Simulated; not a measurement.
Energy, volume and coordination in PPb2

Computed with DFT PBE, scalar-relativistic, plane waves, PAW. All cells share a 420 eV cutoff and Γ-centred k meshes spaced at most about 0.3 Å⁻¹ (about 0.25 or finer for metals, 2π included). No spin polarisation.

All energies are static (0 K, no zero-point motion). Rows are sorted by volume; energies count from the lowest form computed. Coordination counts P atoms around Pb (those within 1.25 times the shortest such distance or 1.15 times the sum of covalent radii, 1.27 where that leaves under three; a plus sign parts nearer from farther groups; the shortest distance is added where it exceeds 1.18 times the sum of covalent radii; a slash parts the counts of unlike sites).

| row | form | source | atoms | coordination | V (Å³/atom) | gap on mesh (eV) | ΔE (meV/atom) |
| --- | --- | --- | --- | --- | --- | --- | --- |
| 1 | Fe2P type, P-62m | invented | 9 | Pb 4 from 3.0 Å/5 from 3.3 Å | 27.3 | 0 | 86 |
| 2 | P6/mmm | invented | 3 | Pb 3 from 3.2 Å | 27.7 | 0 | ? |
| 3 | P4/nmm | invented | 6 | Pb 4 from 3.2 Å/1+4 | 27.7 | 0 | 105 |
| 4 | Pmn2_1 | invented | 6 | Pb 2+1/3 | 29.2 | 0 | 0 |
| 5 | fluorite type, Fm-3m | invented | 3 | Pb 4 from 3.1 Å | 30.1 | 0 | 136 |
| 6 | beta-cristobalite type, Fd-3m | invented | 6 | Pb 2 | 83.5 | 0 | 844 |

The cell of row 2:

```cif
data_structure
_symmetry_space_group_name_H-M 'P 1'
_symmetry_Int_Tables_number 1
_cell_length_a 5.5316
_cell_length_b 5.5316
_cell_length_c 3.1346
_cell_angle_alpha 90.000
_cell_angle_beta 90.000
_cell_angle_gamma 120.000
_cell_volume 83.06
loop_
_atom_site_label
_atom_site_type_symbol
_atom_site_fract_x
_atom_site_fract_y
_atom_site_fract_z
_atom_site_occupancy
P1 P 0.00000 0.00000 0.00000 1
Pb1 Pb 0.66667 0.33333 0.00000 1
Pb2 Pb 0.33333 0.66667 0.00000 1
```

**Question.** How far above the lowest form does the open row lie?

**Answer.** 0.32 eV/atom, which puts it above row 5 and below row 6. Counting P atoms around Pb, row 2 has Pb 3 from 3.2 Å and the lowest form (row 4) has Pb 2+1/3.

An observed structure of this formula, if there is one, may be missing.

Spin–orbit coupling, which can matter for Pb, is left out. In P-62m, Fm-3m, P6/mmm an odd number of electrons in the primitive cell allows no gap without spin; a larger cell or a magnetic state could open one. Even the lowest of the cells shown lies +0.09 eV/atom against the elements. Cells relaxed within their symmetry can be saddle points. Some types were kept out of the candidates beforehand, so the set may lack a known form.
